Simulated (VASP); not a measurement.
The system is ZnSiP2.

```
Zn P Si
1.0
     3.64740    0.00000    0.00000
     0.00000    3.64740    0.00000
     0.00000    0.00000    5.44798
Zn P Si
1 2 1
Direct
  0.00000 0.00000 0.00000
  0.00000 0.50000 0.25778
  0.50000 0.00000 0.74222
  0.50000 0.50000 0.50000
```

The cell was built by a generator and needn't be a form met in nature.

The cell isn't the ideal one: biaxial_xy strain -2.0%.

Base run:

* Program: VASP 6.6.1
* Functional: r2SCAN
* Potentials or basis: VASP PAW PBE potentials, release 64 (Zn, P, Si)
* Cutoff: 520 eV
* k mesh: 8 × 8 × 6
* Occupations: gaussian, width 0.01 eV
* Spin: no spin polarisation

Its results: band gap on the k mesh 1.01 eV, indirect (least direct gap 1.03 eV); pressure 3.9 GPa; largest force 0.037 eV/Å.

Q: The run is repeated on the same cell with these changes: functional from r2SCAN to PBE; occupations from gaussian, width 0.01 eV to fermi-dirac, width 0.02 eV. What comes out?

A: Band gap on the k mesh 0.78 eV, indirect (least direct gap 0.81 eV); pressure 6.2 GPa; largest force 0.023 eV/Å.

Caveats: the PAW data sets were made with another functional, which shifts forces and pressure a little (some runs).

A k mesh can miss the band edges.

Wall time of the runs with 4 atoms in the input: PBE single point, 48 s; r2SCAN single point, 3.3 min. They ran on one MPI rank of Intel Xeon Platinum 8488C (Sapphire Rapids). Launch command: `mpirun -np 1 vasp_std > vasp.out`. This isn't a like-for-like benchmark. The hosts were shared with other jobs.
